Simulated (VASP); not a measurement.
# A VASP 6.6.1 relaxation on YN

INCAR

```
EDIFFG = -5E-3
ISMEAR = -1
PREC = Accurate
LREAL = .FALSE.
LDAU = .TRUE.
LWAVE = .FALSE.
LDAUU = 5.0 0
LDAUL = 2 -1
LCHARG = .FALSE.
ENCUT = 600
LASPH = .TRUE.
ISIF = 3
SIGMA = 0.02
GGA = CA
LDAUJ = 0 0
NSW = 40
LDAUTYPE = 2
NELM = 120
IBRION = 2
NBANDS = 15
EDIFF = 1E-7
LMAXMIX = 4
```

KPOINTS

```
KPOINTS created by Atomic Simulation Environment
0
Gamma
8 8 8
0 0 0
```

POSCAR

```
Y  N
 1.0000000000000000
     0.0000000000000000    2.4531870892227805    2.4531870892227805
     2.4531870892227805    0.0000000000000000    2.4531870892227805
     2.4531870892227805    2.4531870892227805    0.0000000000000000
 Y   N
   1   1
Cartesian
 -0.0000000000000000  0.0000000000000000  0.0000000000000000
  2.4531870892227805  2.4531870892227805  2.4531870892227805
```

The recommended LDA PAW datasets give the neutral cell 16 valence electrons.

Command

```
mpirun -np 1 vasp_std
```

How does this run end, and what does it give?

It converged. Results: relaxed cell vector lengths 3.515, 3.515, 3.515 Å; relaxed cell volume 30.70 Å³.

OSZICAR

```
N       E                     dE             d eps       ncg     rms          rms(c)
DAV:   1     0.610911378392E+02    0.61091E+02   -0.92062E+03   870   0.121E+03
DAV:   2    -0.190012590521E+02   -0.80092E+02   -0.73257E+02  1196   0.239E+02
DAV:   3    -0.220773097668E+02   -0.30761E+01   -0.30564E+01  1059   0.392E+01
DAV:   4    -0.221393594456E+02   -0.62050E-01   -0.62034E-01  1047   0.553E+00
DAV:   5    -0.221401640517E+02   -0.80461E-03   -0.80460E-03  1038   0.573E-01    0.310E+01
DAV:   6    -0.179323590986E+02    0.42078E+01   -0.10791E+01   912   0.259E+01    0.377E+01
DAV:   7    -0.177256017189E+02    0.20676E+00   -0.47892E-01  1123   0.529E+00    0.273E+01
DAV:   8    -0.176808311388E+02    0.44771E-01   -0.46703E-01  1171   0.515E+00    0.917E+00
DAV:   9    -0.176579013027E+02    0.22930E-01   -0.65341E-02  1115   0.207E+00    0.233E+00
DAV:  10    -0.176583279888E+02   -0.42669E-03   -0.18326E-03   933   0.384E-01    0.850E-01
...
  13 F= -.17682327E+02 E0= -.17682327E+02  d E =-.184880E-06
       N       E                     dE             d eps       ncg     rms          rms(c)
DAV:   1    -0.176823267181E+02   -0.20382E-06   -0.51645E-07  1335   0.547E-03    0.180E-03
DAV:   2    -0.176823266884E+02    0.29712E-07   -0.47977E-08   582   0.177E-03
  14 F= -.17682327E+02 E0= -.17682327E+02  d E =-.363346E-06
       N       E                     dE             d eps       ncg     rms          rms(c)
DAV:   1    -0.176823271323E+02   -0.41420E-06   -0.20328E-06  1344   0.109E-02    0.370E-03
DAV:   2    -0.176823270185E+02    0.11379E-06   -0.20615E-07  1149   0.343E-03    0.178E-03
DAV:   3    -0.176823269998E+02    0.18745E-07   -0.67735E-08   864   0.186E-03
  15 F= -.17682327E+02 E0= -.17682327E+02  d E =-.674722E-06
```

Standard output (part)

```
POSCAR found type information on POSCAR Y N
 POSCAR found :  2 types and       2 ions
 LDA part: xc-table for (Slater(with rela. corr.)+CA(PZ))
 , standard interpolation
 POSCAR, INCAR and KPOINTS ok, starting setup
 WAVECAR not read
 entering main loop
 curvature:   0.00 expect dE= 0.000E+00 dE for cont linesearch  0.000E+00
 search vector abs. value=  0.112E+00
 bond charge predicted
 trial-energy change:    0.011558  1 .order    0.007899   -0.111564    0.127362
 bond charge predicted
 curvature:  -0.23 expect dE=-0.294E-05 dE for cont linesearch -0.294E-05
 ZBRENT: interpolating
 opt :   0.4354  next Energy=   -17.682328 (dE=-0.240E-01)
 bond charge predicted
 curvature:  -0.22 expect dE=-0.195E-05 dE for cont linesearch -0.195E-05
 ZBRENT: accuracy reached
 trial: gam=-0.00885 g(F)=  0.640E-62 g(S)=  0.889E-05 ort = 0.996E-03 (trialstep = 0.887E+00)
 search vector abs. value=  0.808E-09
 bond charge predicted
 ZBRENT: can't locate minimum, use default step
 bond charge predicted
 curvature:  -0.03 expect dE=-0.284E-06 dE for cont linesearch -0.249E-06
 trial: gam= 0.08132 g(F)=  0.161E-60 g(S)=  0.103E-04 ort = 0.853E-07 (trialstep = 0.111E-03)
 search vector abs. value=  0.103E-04
 bond charge predicted
 ZBRENT: can't locate minimum, use default step
 bond charge predicted
 curvature:  -0.00 expect dE=-0.229E-08 dE for cont linesearch -0.229E-08
 ZBRENT: increasing intervall
 opt :   0.0011  next Energy=   -17.682326 (dE=-0.676E-08)
 bond charge predicted
...
```

```csv
ionic step,ΔE (meV/atom),volume (Å³),largest force (eV/Å),pressure (GPa),electronic steps
1,0.0,29.53,0.000,6.74,13
2,5.8,32.26,0.000,-7.04,11
3,-12.0,30.72,0.000,-0.07,10
4,-12.0,30.70,0.000,0.06,7
5,-12.0,30.70,0.000,0.06,2
6,-12.0,30.70,0.000,0.06,2
7,-12.0,30.70,0.000,0.05,2
9,-12.0,30.70,0.000,0.05,2
10,-12.0,30.70,0.000,0.05,2
11,-12.0,30.70,0.000,0.05,2
12,-12.0,30.70,0.000,0.05,2
13,-12.0,30.70,0.000,0.06,2
14,-12.0,30.70,0.000,0.06,2
15,-12.0,30.70,0.000,0.05,3
```

On sound settings the LDA relaxation ends at 28.01 Å³.

The VASP run behind this (2 atoms in its input) needed 67 s on one MPI rank of Intel Xeon Platinum 8488C. The host was shared with other jobs.
